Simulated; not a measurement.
Input

```yaml
crystal:
  lattice:
    - [-2.7846495586, 2.7843687351, 1.1834141219]
    - [2.7843687351, -2.7846495586, 1.1834141219]
    - [1.5903175106, 1.5903175106, -1.1839284507]
  atoms:
    - { symbol: Mn, position: [0.9999867993, 1.32007e-05, 1.0], spin: 0.519 }
    - { symbol: Mn, position: [0.7500132007, 0.2499867993, 0.5], spin: 0.519 }
hamiltonian:
  xc: pbe
  pseudopotentials:
    kind: paw
    paw:
      Mn: "pseudopotentials/Mn.paw"
basis:
  ecutwfc: 420
  fft_grid_basis: typed
kpoints:
  mp_grid: { grid: [17, 17, 15], shift: [0, 0, 0] }
magnetization:
  spin_polarized: true
scf:
  occupations: { method: fermi_dirac, width: 0.05 }
  lower_state_search: "off"
output:
  stress: true
```

Terminal output

```
Engine: dft, x86_64-unknown-linux-gnu
Pseudopotentials: kind: paw
Pseudopotential: Mn, paw, valence charge 15, recommended cutoff 420 eV (normal) 
Functional definition: PBE
  parameter kappa = 0.804
  parameter beta = 0.06672455060314922
  exchange = pbe_x(kappa = kappa, mu = beta*pi^2/3)
  correlation = pbe_c(beta = beta)
Crystal: 2 atoms, lattice volume = 20.960 Å³
Basis set: ecut = 420 eV, 405 PW (Γ)
Bands: 20, of which v1, the nominal top of the filled ones, is band 15 counted from 1 (14 counted from 0)
Symmetry: 4 space group operations
Space group: C2/c (ITA 15), of the structure as read, at distance tolerance 2.8e-5 Å
Magnetic group: BNS 15.85 (UNI 92), of the structure as read, at distance tolerance 2.8e-5 Å
k-points: 1152 of 4335
Non-local potential: Mn, projectors of the file, l = 0: 3, l = 1: 2, l = 2: 3, l = 3: 1
PAW form: soft (Blöchl's): semilocal exchange-correlation on the pseudo side does not see the compensation charge
PAW one-centre angular grid: Mn, 590 points (default); XC on 64 Gauss nodes
Initial density: superposition of atomic densities (chi_scale 0.1, normalization cell)
Starting moments: Σ|m| = 1.038 μB on 2 of 2 sites
Initial wavefunctions: pseudopotential atomic-orbital guess
Functional: x = pbe(κ = 0.804, μ = 0.2195149727645171), c = pbe(β = 0.06672455060314922)
SCF iter   1: F=—  HF=-7797.956504 eV  |F-HF|=—  |Δ(HF+E_count)|=         —  Δρ=7.49e-2 (↑7.49e-2 ↓5.43e-2)  dr2=2.27e0  dr2_m=3.74e-2  M=0.760 μB ∫|m|=0.760 μB  β_m=0.30  ethr=3.10e-3  ⟨swp⟩=3.2  Hψ=166673  notcnv=0
SCF iter   2: F=—  HF=-7797.447746 eV  |F-HF|=—  |Δ(HF+E_count)|=   5.09e-1  Δρ=3.45e-2 (↑3.45e-2 ↓2.44e-2)  dr2=4.63e-1  dr2_m=1.62e-2  M=0.759 μB ∫|m|=0.762 μB  β_m=0.30  ethr=3.10e-3  ⟨swp⟩=3.4  Hψ=95106  notcnv=0  defer=59
SCF iter   3: F=—  HF=-7797.319519 eV  |F-HF|=—  |Δ(HF+E_count)|=   1.28e-1  Δρ=1.18e-2 (↑8.30e-3 ↓1.18e-2)  dr2=1.74e-2  dr2_m=6.71e-3  M=0.763 μB ∫|m|=0.768 μB  β_m=0.30  ethr=1.54e-3  ⟨swp⟩=2.2  Hψ=72446  notcnv=0  defer=59
SCF iter   4: F=—  HF=-7797.322913 eV  |F-HF|=—  |Δ(HF+E_count)|=   3.39e-3  Δρ=5.43e-3 (↑4.81e-3 ↓5.43e-3)  dr2=2.62e-4  dr2_m=4.85e-3  M=0.747 μB ∫|m|=0.754 μB  β_m=0.30  ethr=5.79e-5  ⟨swp⟩=3.0  Hψ=110687  notcnv=0  defer=59
SCF iter   5: F=—  HF=-7797.326294 eV  |F-HF|=—  |Δ(HF+E_count)|=   3.38e-3  Δρ=4.95e-3 (↑3.47e-3 ↓4.95e-3)  dr2=6.35e-4  dr2_m=3.26e-3  M=0.736 μB ∫|m|=0.744 μB  β_m=0.30  ethr=8.73e-7  ⟨swp⟩=2.0  Hψ=81061  notcnv=0  defer=59
SCF iter   6: F=—  HF=-7797.328201 eV  |F-HF|=—  |Δ(HF+E_count)|=   1.91e-3  Δρ=3.90e-3 (↑3.07e-3 ↓3.90e-3)  dr2=1.55e-4  dr2_m=2.31e-3  M=0.725 μB ∫|m|=0.735 μB  β_m=0.30  ethr=8.73e-7  ⟨swp⟩=2.0  Hψ=75251  notcnv=0  defer=59
SCF iter   7: F=—  HF=-7797.328914 eV  |F-HF|=—  |Δ(HF+E_count)|=   7.13e-4  Δρ=2.96e-3 (↑2.93e-3 ↓2.96e-3)  dr2=1.17e-6  dr2_m=1.67e-3  M=0.715 μB ∫|m|=0.726 μB  β_m=0.30  ethr=5.17e-7  ⟨swp⟩=2.1  Hψ=79557  notcnv=0  defer=59
SCF iter   8: F=—  HF=-7797.329289 eV  |F-HF|=—  |Δ(HF+E_count)|=   3.75e-4  Δρ=2.64e-3 (↑2.64e-3 ↓2.44e-3)  dr2=9.41e-6  dr2_m=1.24e-3  M=0.707 μB ∫|m|=0.719 μB  β_m=0.30  ethr=3.92e-9  ⟨swp⟩=2.4  Hψ=84989  notcnv=0  defer=59
SCF iter   9: F=—  HF=-7797.329566 eV  |F-HF|=—  |Δ(HF+E_count)|=   2.77e-4  Δρ=2.26e-3 (↑2.26e-3 ↓2.17e-3)  dr2=1.89e-6  dr2_m=9.38e-4  M=0.699 μB ∫|m|=0.712 μB  β_m=0.30  ethr=3.92e-9  ⟨swp⟩=2.2  Hψ=83463  notcnv=0  defer=59
Mixer restart at iter 9: flushing history
spin-set hold released at iteration 9 (site moments contracting): the magnetisation degrees of freedom join the quasi-Newton model from the next iteration; the mixer history was flushed
SCF iter  10: F=—  HF=-7797.329735 eV  |F-HF|=—  |Δ(HF+E_count)|=   1.69e-4  Δρ=1.99e-3 (↑1.99e-3 ↓1.92e-3)  dr2=1.22e-6  dr2_m=7.32e-4  M=0.692 μB ∫|m|=0.705 μB  β_m=0.31  ethr=3.92e-9  ⟨swp⟩=2.0  Hψ=81526  notcnv=0  defer=59
SCF iter  11: F=—  HF=-7797.330062 eV  |F-HF|=—  |Δ(HF+E_count)|=   3.27e-4  Δρ=1.27e-3 (↑1.27e-3 ↓1.27e-3)  dr2=1.07e-7  dr2_m=3.11e-4  M=0.666 μB ∫|m|=0.680 μB  β_m=0.44  ethr=3.92e-9  ⟨swp⟩=3.0  Hψ=94772  notcnv=0  defer=59
SCF iter  12: F=—  HF=-7797.330257 eV  |F-HF|=—  |Δ(HF+E_count)|=   1.95e-4  Δρ=8.15e-4 (↑8.15e-4 ↓6.52e-4)  dr2=7.07e-6  dr2_m=1.01e-4  M=0.625 μB ∫|m|=0.639 μB  β_m=0.91  ethr=3.33e-10  ⟨swp⟩=6.4  Hψ=213294  notcnv=0
SCF iter  13: F=—  HF=-7797.330507 eV  |F-HF|=—  |Δ(HF+E_count)|=   2.50e-4  Δρ=1.05e-3 (↑3.83e-4 ↓1.05e-3)  dr2=1.83e-4  dr2_m=5.13e-5  M=0.574 μB ∫|m|=0.587 μB  β_m=0.19  ethr=3.58e-10  ⟨swp⟩=3.8  Hψ=133321  notcnv=0  defer=59
SCF iter  14: F=—  HF=-7797.330530 eV  |F-HF|=—  |Δ(HF+E_count)|=   2.32e-5  Δρ=4.98e-4 (↑4.98e-4 ↓4.50e-4)  dr2=6.03e-7  dr2_m=4.29e-5  M=0.544 μB ∫|m|=0.556 μB  β_m=0.65  ethr=3.58e-10  ⟨swp⟩=3.6  Hψ=126548  notcnv=0  defer=59
SCF iter  15: F=—  HF=-7797.330754 eV  |F-HF|=—  |Δ(HF+E_count)|=   2.23e-4  Δρ=3.66e-4 (↑3.66e-4 ↓3.54e-4)  dr2=1.29e-6  dr2_m=2.43e-5  M=0.450 μB ∫|m|=0.459 μB  β_m=0.45  ethr=3.58e-10  ⟨swp⟩=4.0  Hψ=134268  notcnv=0  defer=59
SCF iter  16: F=—  HF=-7797.330884 eV  |F-HF|=—  |Δ(HF+E_count)|=   1.30e-4  Δρ=3.04e-4 (↑2.47e-4 ↓3.04e-4)  dr2=2.88e-7  dr2_m=1.43e-5  M=0.359 μB ∫|m|=0.365 μB  β_m=0.91  ethr=3.58e-10  ⟨swp⟩=4.0  Hψ=133837  notcnv=0  defer=57
Error: SIGTERM received: cancelled by the caller after 16 completed SCF iterations
```

The calculation hadn't finished when its time ran out.

The PBE equation of state behind this (2 atoms in its input) was stopped at its time limit after 2.5 min of wall time on one thread of Intel Xeon Platinum 8259CL (Skylake/Cascade Lake). Launch command: `dft run input.yaml --threads 1 --pin off --max-ram 3584MiB --backend cpu --events-out ev --progress --plain --runs-dir out`. The host was shared with other jobs. The program was a development build.
